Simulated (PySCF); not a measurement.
FH, in a box:

```xyz
2
Lattice="10.0000 0.0000 0.0000 0.0000 10.0000 0.0000 0.0000 0.0000 10.0000" Properties=species:S:1:pos:R:3 pbc="T T T"
F     4.5982    5.1435    4.8174
H     5.4139    4.9042    5.2587
```

The cell isn't the ideal one: atoms moved at random, drawn with an rms of 0.05 Å.

Base run:

- Program: PySCF 2.14.0
- Functional: OLYP
- Potentials or basis: def2-svp (all-electron)
- k mesh: 1 × 1 × 1
- Occupations: fixed
- Spin: no spin polarisation

Its results: gap between the frontier levels 8.40 eV.

Problem. The run is repeated on the same cell with these changes: functional from OLYP to PBE. What comes out?

Solution. Gap between the frontier levels 8.79 eV.

Caveats: this is a molecule in a periodic box at the Γ point, so its band gap is the HOMO-LUMO gap; the basis of atomic orbitals isn't converged, which shifts pressures, moduli and gaps.

Time and hardware: of two timed runs behind this (inputs of 2 atoms), the shorter took 2 s of wall time and the longer 3.7 s, on 2 threads of Intel Xeon at 2.7 GHz. The hosts were shared with other jobs, which can slow a run.
